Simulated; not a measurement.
## Relaxing TiNb

The calculation used DFT PBE, scalar-relativistic, plane waves, PAW. Cutoff 420 eV, Γ-centred k mesh, Gaussian smearing, no spin polarisation in the final step.

The start puts TiNb on the zinc blende structure type (F-43m, No. 216), with Ti in place of Zn, Nb in place of S, at a guessed volume.

```
Ti Nb
1.0
     0.00000    2.65414    2.65414
     2.65414    0.00000    2.65414
     2.65414    2.65414    0.00000
Ti Nb
1 1
Direct
  0.00000 0.00000 0.00000
  0.75000 0.75000 0.75000
```

Cell and atoms relax at zero pressure; the relaxation can't lower the symmetry of the start. After a coarse first stage the cell is made exact in the group found at 0.06 Å.

The zero of energy is the elements' standard structures at the same level; no fitted shifts are applied.

Task: Describe the relaxed structure.

Result: It keeps F-43m (No. 216). The result has the zinc blende structure. Conventional cell: a = 5.763 Å. Ti is coordinated by 4 Nb at 2.50 Å; around Nb lie 4 Ti at 2.50 Å.

```xyz
2
Lattice="0.0000 2.8813 2.8813 2.8813 0.0000 2.8813 2.8813 2.8813 0.0000" Properties=species:S:1:pos:R:3 pbc="T T T"
Ti    0.0000    0.0000    0.0000
Nb    4.3220    4.3220    4.3220
```

Task: What are its volume, energy, density and gap?

Result: The volume per atom is 23.92 Å³, the density is 4.89 g/cm³ and the energy over the elements is 2.48 eV/atom. The gap on the 16×16×16 mesh is 0 eV (a metal).

The final run used a 16×16×16 mesh on its 2-atom cell and 0.10 eV smearing. The k mesh leaves about 4 meV/atom of noise in metals. Symmetry constrained the relaxation, so the result can be a saddle point. The steps took roughly 100 core-seconds in all.

Cost: 3 runs of about 1.7 core-minutes in all, on Intel Xeon Platinum 8259CL (Skylake/Cascade Lake) (shared hosts).